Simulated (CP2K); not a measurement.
Runs of CP2K 2026.2 on TiP. It takes space group F-43m (No. 216, cubic). The conventional cell has a = 5.551 Å, b = 5.551 Å, c = 5.551 Å, α = 90.00°, β = 90.00°, γ = 90.00°. Ti (site symmetry -43m) is surrounded by 4 P at 2.40 Å. P (site symmetry -43m) has 4 Ti at 2.40 Å as nearest neighbours. The cell was built by a generator and needn't be a form met in nature.

```csv
task,level,potentials or basis,smearing,EPS_DEFAULT,NGRIDS,points a segment of the path (NPOINTS),bands added on the path,CUTOFF of the grids,gap on the mesh (eV),pressure (GPa)
band structure,LDA,"GTH_POTENTIALS Ti GTH-PADE-q12, P GTH-PADE-q5; TZVP-MOLOPT-PBE-GTH basis",fermi-dirac 0.01 eV,1.0E-9,5,8,6,450 Ry,none,(b)
band structure,SCAN,"POTENTIAL_UZH Ti GTH-PBE-q12, P GTH-PBE-q5; TZVP-MOLOPT-PBE-GTH basis",fermi-dirac 0.05 eV,1.0E-9,4,8,2,675 Ry,none,-0.9
single point,BLYP,"POTENTIAL_UZH Ti GTH-PBE-q12, P GTH-PBE-q5; TZVP-MOLOPT-PBE-GTH basis",fermi-dirac 0.05 eV,1.0E-9,4,-,-,675 Ry,none,(a)
band structure,PBEsol,"POTENTIAL_UZH Ti GTH-PBE-q12, P GTH-PBE-q5; TZVP-MOLOPT-PBE-GTH basis",fermi-dirac 0.0259 eV,1.0E-9,4,8,4,450 Ry,none,-2.1
band structure,LDA,"POTENTIAL_UZH Ti GTH-PBE-q12, P GTH-PBE-q5; TZVP-MOLOPT-PBE-GTH basis",fermi-dirac 0.05 eV,1.0E-9,4,8,2,675 Ry,none,-3.7
single point,PBE,"POTENTIAL_UZH Ti GTH-PBE-q12, P GTH-PBE-q5; TZVP-MOLOPT-PBE-GTH basis",fermi-dirac 0.05 eV,1.0E-10,4,-,-,450 Ry,none,0.4
single point,optB88-vdW,"POTENTIAL_UZH Ti GTH-PBE-q12, P GTH-PBE-q5; TZVP-MOLOPT-PBE-GTH basis",fermi-dirac 0.05 eV,1.0E-9,4,-,-,675 Ry,none,0.2
```

Alike in all rows: no spin polarisation; cell as given; k mesh 8 × 8 × 8.

**Question.** Fill in the values left out.

**Answer.** (a) 3.7; (b) -5.0.

Caveats: the basis of atomic orbitals isn't converged, which shifts pressures, moduli and gaps; the potentials were made for another functional, which shifts forces and pressure (some runs).

A k mesh can miss the band edges.

A gap of «none» marks a metal or a gap under the smearing width.

Not every run made on this cell is shown here.

Wall time of the runs with 2 atoms in the input: LDA band structure (2 runs), 29 to 35 s each; PBEsol band structure, 34 s; optB88-vdW single point, 35 s; BLYP single point, 37 s; PBE single point, 40 s; SCAN band structure, 1.7 min. They ran on one thread of AMD EPYC 9R45 (Zen 5) or Arm Neoverse V2. Launch command of the longest: `OMP_NUM_THREADS=1 cp2k.psmp -i tip_bands.inp -o tip_bands.out`. Each time covers all that its run computed. The hosts were shared with other jobs, which can slow a run.
